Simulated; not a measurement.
# GaSb (rocksalt type): the cost of one run

Method: DFT, PBE, all-electron LAPW, scalar-relativistic.

### Step 1. Starting point

Symmetry: Fm-3m, No. 225, cubic system. The conventional cell has a = 5.337 Å, b = 5.337 Å, c = 5.337 Å, α = 90.00°, β = 90.00°, γ = 90.00°. Ga (site symmetry m-3m) is surrounded by 6 Sb at 2.67 Å. Around Sb (site symmetry m-3m) lie 6 Ga at 2.67 Å.

As a file:

```cif
data_structure
_symmetry_space_group_name_H-M 'P 1'
_symmetry_Int_Tables_number 1
_cell_length_a 3.7737
_cell_length_b 3.7737
_cell_length_c 3.7737
_cell_angle_alpha 60.000
_cell_angle_beta 60.000
_cell_angle_gamma 60.000
_cell_volume 38.00
loop_
_atom_site_label
_atom_site_type_symbol
_atom_site_fract_x
_atom_site_fract_y
_atom_site_fract_z
_atom_site_occupancy
Ga1 Ga 0.00000 0.00000 0.00000 1
Sb1 Sb 0.50000 0.50000 0.50000 1
```

Atoms are numbered in the order of the input: Ga1, Sb2.

### Step 2. Rocksalt relaxed under pressure, LAPW

Contents of input.yaml:

```yaml
crystal:
  lattice:
    - [0.0, 2.6684136003, 2.6684136003]
    - [2.6684136003, 0.0, 2.6684136003]
    - [2.6684136003, 2.6684136003, 0.0]
  atoms:
    - { symbol: Ga, position: [0.0, 0.0, 0.0] }
    - { symbol: Sb, position: [0.5, 0.5, 0.5] }
kpoints:
  mp_grid: { grid: [13, 13, 13] }
scf:
  occupations: { method: fermi_dirac, width: 0.08 }
hamiltonian:
  xc: pbe
  pseudopotentials: { kind: all_electron, lapw: { basis_error: 0.0005 } }
output:
  forces: true
  stress: true
  eigenvalues: true
relax:
  f_tol: 0.005
  max_steps: 12
  cell: { p_target: 25.0, stress_tol: 0.03 }
```

Run with:

```sh
$ dft run input.yaml --threads 1 --pin off --max-ram 3584MiB --backend cpu --events-out ev --progress --plain --runs-dir out
```

**Question.** How long does this run take on 1 thread of Intel Xeon Platinum 8488C (Sapphire Rapids), shared host, and how much memory does it need?

About 30 s, with a peak of 0.56 GiB.
